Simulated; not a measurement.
# What strain does to AsSb (puckered monolayer)

AsSb (puckered monolayer), relaxed with r2SCAN. The sheet's in-plane cell has a = 4.913 Å, b = 3.945 Å (γ = 90.0°), and its outermost atoms lie 2.75 Å apart along the normal. Around As lie 1 As at 2.44 Å and 2 Sb at 2.68 Å; around Sb lie 2 As at 2.68 Å and 1 Sb at 2.87 Å.

The axes x, y and z are those of this cell:
```
CELL_PARAMETERS angstrom
4.91292 0.00000 0.00000
0.00000 3.94480 0.00000
0.00000 0.00000 28.62406
ATOMIC_POSITIONS crystal
As 0.04847 0.00000 0.37375
Sb 0.41596 0.50000 0.37996
Sb 0.58404 0.50000 0.28382
As 0.95153 0.00000 0.29003
```
Periodic in the plane only; c spans the vacuum.

Unstrained: The PBE gap is indirect, 0.570 eV (Γ–X (0.76 of the way from Γ) to Γ), below the direct gap of 0.612 eV at Γ–X (0.76 of the way from Γ). r2SCAN gives an indirect gap of 0.755 eV, from Γ–X (0.76 of the way from Γ) to Γ; the least direct gap is 0.889 eV at Γ–X (0.76 of the way from Γ). Meshes: PBE 6×6×1, r2SCAN 6×6×1. Strains are changes of length per length, and xy shears are angles. After each strain the atoms were relaxed again with r2SCAN within the symmetry that the strain leaves, so tilts or polar shifts that break it weren't tested; points keep the names that they have in the unstrained zone. Simulation only: spin-unpolarised, and no claim that this is the phase found in nature.

Changes of the least gap in eV (an overlap counts as a negative gap):

| strain | area change (%) | space group | PBE | r2SCAN | energy rise, r2SCAN (meV/atom) |
| --- | --- | --- | --- | --- | --- |
| uniaxial -1.5 % along y | -1.5 | – | -0.087 | -0.091 | 2.2 |
| xy shear, engineering strain (angle) +4.0 % | 0.0 | – | -0.026 | -0.028 | 4.4 |
| in-plane biaxial -0.5 % | -1.0 | – | -0.069 | -0.073 | 0.5 |
| uniaxial -2.0 % along x | -2.0 | – | -0.160 | -0.173 | 1.1 |

Uniaxial -1.5 % along y, other directions held. r2SCAN: the gap goes from 0.755 to 0.664 eV (-0.091 eV); the edges go from Γ–X (0.76) → Γ to Γ–X (0.77) → Γ. Stress change with r2SCAN, compression positive: xx +0.30, yy +0.98 N/m.

Xy shear, engineering strain (angle) +4.0 %. r2SCAN: the gap goes from 0.755 to 0.727 eV (-0.028 eV); the edges go from Γ–X (0.76) → Γ to (0.382, -0.003, 0) → Γ. Stress change with r2SCAN, compression positive: xx +0.09, yy +0.05, xy -0.73 N/m.

In-plane biaxial -0.5 %. r2SCAN: the gap goes from 0.755 to 0.682 eV (-0.073 eV); the edges go from Γ–X (0.76) → Γ to Γ–X (0.77) → Γ. Stress change with r2SCAN, compression positive: xx +0.18, yy +0.42 N/m.

Uniaxial -2.0 % along x, other directions held. r2SCAN: the gap goes from 0.755 to 0.582 eV (-0.173 eV); the edges go from Γ–X (0.76) → Γ to Γ–X (0.77) → Γ. Stress change with r2SCAN, compression positive: xx +0.34, yy +0.41 N/m.

No spin-orbit coupling is included; it can move band edges with weight on the heavy atoms by tenths of an eV.

Where an edge lies off the special points, it is a point of the mesh or the k point where a search put PBE's edge or least direct gap, reused for the other functionals, whose own edges may lie a little apart.

Coordinates of k points refer to the reciprocal vectors of the primitive cell of the runs.

For some runs the program warns that the potential is rough where the density is thin, which bears on empty states near the vacuum.

Wall time of the runs with 4 atoms in the input: PBE single point (5 runs), 5.9 to 8.2 s each; r2SCAN single point (5 runs), 15 to 18 s each. They ran on 4 threads of Arm Neoverse V2. Launch command: `dft run input.yaml --threads 4 --pin off --max-ram 5529MiB --backend cpu --events-out ev --progress --plain --runs-dir out`. The times give a sense of scale, and aren't a controlled comparison. The hosts were shared, and the program was a development build.
